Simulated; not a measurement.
Theory: DFT PBE, scalar-relativistic, plane waves, PAW. All cells share a 420 eV cutoff and Γ-centred k meshes spaced at most about 0.3 Å⁻¹ (about 0.25 or finer for metals, 2π included). No spin polarisation in the final relaxations.

These are static total energies at zero pressure.

Two relaxed structures of HfBF:

1. Space group P-6m2 (No. 187), hexagonal, a = 3.818 Å, c = 3.554 Å. Hf has 3 F at 2.20 Å and 6 B at 2.83 Å; B has 2 F at 1.78 Å and 6 Hf at 2.83 Å; F is surrounded by 2 B at 1.78 Å and 3 Hf at 2.20 Å.

2. Space group P4/nmm (No. 129), tetragonal, a = 4.445 Å, c = 4.228 Å. Around Hf lie 4 B at 2.47 Å, 4 F at 2.74 Å and 4 Hf at 3.14 Å; B is surrounded by 1 F at 1.55 Å and 4 Hf at 2.47 Å; around F lie 1 B at 1.55 Å, 1 B at 2.68 Å and 4 Hf at 2.74 Å.

Question: Which would you expect to be lower, and how large is the difference?

Answer: Cell 2 is lower, by 0.94 eV/atom. Cell 1 has space group P-6m2 (No. 187), 15.0 Å³/atom and no gap on its mesh; cell 2 has space group P4/nmm (No. 129), 13.9 Å³/atom and no gap. The shortest distance is 1.78 Å (B–F) in cell 1 and 1.55 Å (B–F) in cell 2. The denser one is the lower, and pressure would at first widen the difference. Both come from invented guesses. A third cell relaxed alike, in P4/nmm, lies 0.53 eV/atom below the lower of the two.

Spin–orbit coupling, which can matter for Hf, is left out. Cells relaxed within their symmetry can be saddle points.

Run times: 3 of the runs behind this (PBE cell relaxation; inputs of 3 to 6 atoms) took 87 s to 3.1 min of wall time each, on one thread of Arm Neoverse V1. Launch command: `dft run input.yaml --threads 1 --pin off --max-ram 2560MiB --backend cpu --events-out ev --progress --plain --runs-dir out`. The hosts were shared, and the program was a development build.
